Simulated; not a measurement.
Method: DFT PBE, scalar-relativistic, plane waves, PAW. Cutoff 420 eV, Γ-centred meshes of about 0.25 Å⁻¹ or finer for metals and 0.3 Å⁻¹ for insulators (2π included), Gaussian smearing. No spin polarisation.

Temperature and zero-point effects are left out.

Two relaxed structures of TeO:

A.

```
CELL_PARAMETERS angstrom
4.76444 0.00000 0.00000
0.00000 8.57175 0.00000
0.00000 0.00000 4.11052
ATOMIC_POSITIONS crystal
Te 0.22812 0.12340 0.25000
Te 0.77187 0.62340 0.25000
Te 0.77187 0.87660 0.75000
Te 0.22812 0.37660 0.75000
O 0.83528 0.08642 0.25000
O 0.16472 0.58642 0.25000
O 0.16472 0.91358 0.75000
O 0.83528 0.41358 0.75000
```

B.

```
CELL_PARAMETERS angstrom
8.12524 0.00000 0.00000
0.00000 4.13267 0.00000
0.00000 0.00000 4.71704
ATOMIC_POSITIONS crystal
Te 0.92056 0.75000 0.81384
Te 0.57944 0.25000 0.31384
Te 0.07944 0.25000 0.18616
Te 0.42056 0.75000 0.68616
O 0.70742 0.75000 0.98656
O 0.79258 0.25000 0.48656
O 0.29258 0.25000 0.01344
O 0.20741 0.75000 0.51344
```

Task: Which would you expect to be lower, and how large is the difference?

Result: B is lower, by 16 meV/atom. A has space group Pbcm (No. 57), 21.0 Å³/atom and a gap of 0.38 eV on its mesh; B has space group Pnma (No. 62), 19.8 Å³/atom and a gap of 0.18 eV. A and B both hold Te–Te chains. In A, Te has 1 O at 1.90 Å, 2 O at 2.75 Å, 1 O at 2.91 Å and 2 Te at 2.99 Å; O has 1 Te at 1.90 Å. In B, Te is surrounded by 1 O at 1.91 Å, 3 O at 2.73–2.78 Å and 2 Te at 3.00 Å; O is surrounded by 1 Te at 1.91 Å. Both come from trial cells of a structure search, whose lowest cell (Cmcm, 26.2 Å³/atom) lies 64 meV/atom below the lower of the two.

No dispersion correction is applied, so the spacing and binding between layers, chains or molecules are poorly described (Pbcm, Pnma), and this can change margins and order among such cells. These runs have no spin–orbit coupling, which can matter for Te. Kohn–Sham gaps at this level usually fall short of measured ones. The missing spin–orbit coupling can work the other way here. Small gaps are read on the mesh alone, and bands can cross between its points. With atoms moved at random, A (by 64 meV/atom) fell into a lower structure. B had no clear such test and can be a saddle point. Some candidate types were left out of the draw beforehand, so a known form may be missing.

Timing: 3 of the runs behind this (PBE cell relaxation; inputs of 8 atoms) took 3.5 to 7.4 min of wall time each, on 1 to 4 threads of Arm Neoverse N1. Launch command of the longest: `dft run input.yaml --threads 4 --pin off --max-ram 10240MiB --backend cpu --events-out ev --progress --plain --runs-dir out`. The hosts were shared with other jobs. The program was a development build.
